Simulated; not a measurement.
# The Cu atom: HSE06 and PBE0 beside PBE, part 2 of 2

How do the levels and moments change when part of the exchange is made exact, and what does it cost? PBE is run first for comparison.

Plane waves with PAW, scalar-relativistic. The steps go on from the part before.

**4. PBE0 single point**

The run with PBE0.

input.yaml

```yaml
crystal:
  lattice:
    - [14.0, 0.0, 0.0]
    - [0.0, 14.4, 0.0]
    - [0.0, 0.0, 14.8]
  atoms:
    - { symbol: Cu, position: [0.5, 0.5, 0.5], spin: 1.0 }
  symmetry: { detect: false, time_reversal: true }
hamiltonian:
  xc: pbe0
  pseudopotentials:
    kind: paw
    paw:
      Cu: "pseudopotentials/Cu.paw"
basis:
  ecutwfc: 420
  fft_grid_basis: typed
kpoints:
  mp_grid: { grid: [1, 1, 1], shift: [0, 0, 0] }
magnetization:
  spin_polarized: true
scf:
  occupations: { method: fermi_dirac, width: 0.01 }
```

Run with:

```sh
$ dft run input.yaml --threads 4 --pin off --max-ram 10240MiB --backend cpu --events-out ev --progress --plain --runs-dir out
```

Log, shortened:

```text
Warning: RAYON_NUM_THREADS=4 ignored (pool sized by the plan → 4); use --threads N
[...]
Pseudopotentials: kind: paw
Pseudopotential: Cu, paw, valence charge 19, recommended cutoff 420 eV (normal), <dir>
Functional definition: PBE0
[...]
Crystal: 1 atoms, lattice volume = 2983.680 Å³
Basis set: ecut = 420 eV, 58327 PW (Γ)
Bands: 14, of which v1, the nominal top of the filled ones, is band 10 counted from 1 (9 counted from 0)
Symmetry: 1 space group operations
k-points: 1
[...]
Starting moments: Σ|m| = 1 μB on 1 of 1 site
[...]
SCF iter   1: F=—  HF=-6621.292895 eV  |F-HF|=—  |Δ(HF+E_count)|=         —  Δρ=8.34e-3 (↑8.34e-3 ↓6.60e-3)  dr2=6.09e-2  dr2_m=1.53e0  M=1.000 μB ∫|m|=1.000 μB  β_m=0.30  ethr=2.69e-4  ⟨swp⟩=20.0  Hψ=250  notcnv=2  reapply=1
[...]
hybrid SCF converged: 2 outer / 11 inner (+13 warm-up), last move |dexx| = 2.71e-7 eV, tail = 2.52e-7 eV
Magnetization: 1.0000 μB (10.0000 up, 9.0000 down)
Absolute magnetization: 1.0910 μB (∫|ρ↑−ρ↓|, with the PAW one-centre terms)
Spin contamination: 0.0022 ħ² per cell (⟨S²⟩ above its minimum at these occupations)
Per-site moments (μB) at R_I (Å): [(0.9999656365460384, 5.775)]
Free energy (F): -6621.182448 eV
Frozen-core exchange: fock
[...]
E sigma→0 (E₀):  -6621.182448 eV
Fermi energy:    -4.090478 eV
[...]
--- Band table (eV) ---
  k-point 0 ↑: bands = ["-121.0624", "-76.9019", "-76.9019", "-76.9019", "-7.0055", "-7.0055", "-7.0055", "-7.0055", "-7.0054", "-5.4587", "-0.3261"]
[...]
  guard bands above this table: 3 of the run's 14 bands. The solve was not asked for them (output.publish_guard_bands: true or output.eigenvalues: true publishes all)
```

It took 21 s on 4 threads of Arm Neoverse V1, shared host; peak memory 2.4 GiB.

**5. Side by side**

```csv
functional,gap between levels,Fermi energy (eV),magnetic state,SCF cycles,exchange loops,CPU time
PBE,0.83 eV,-4.379,total moment 1.00 μB,10,-,44 s
HSE06,1.96 eV,-4.078,total moment 1.00 μB,27,2,82 s
PBE0,2.74 eV,-4.090,total moment 1.00 μB,24,2,72 s
```

**6. Outcome**

This closing draws on all 2 parts.

| quantity | value |
| --- | --- |
| PBE: gap | 0.83 eV |
| PBE: magnetic state | total moment 1.00 μB |
| HSE06: gap | 1.96 eV |
| HSE06: magnetic state | total moment 1.00 μB |
| HSE06: SCF cycles, exchange loops | 27, 2 |
| HSE06: CPU time over that of PBE | 1.9 |
| PBE0: gap | 2.74 eV |
| PBE0: magnetic state | total moment 1.00 μB |
| PBE0: SCF cycles, exchange loops | 24, 2 |
| PBE0: CPU time over that of PBE | 1.6 |
| HSE06: above the element's usual form (fcc) | 3.08 eV/atom |

In words: Exact exchange widens the gap from 0.83 eV (PBE) to 1.96 eV (HSE06). HSE06 cost 1.9 times the CPU time of PBE. PBE0 gives a gap of 2.74 eV. HSE06 needed 2 outer loops of the exchange operator. The atom lies 3.08 eV above the element's usual form under HSE06 (from a run of its own). Absolute energies differ from functional to functional, by eV per atom at times, and say nothing by themselves.
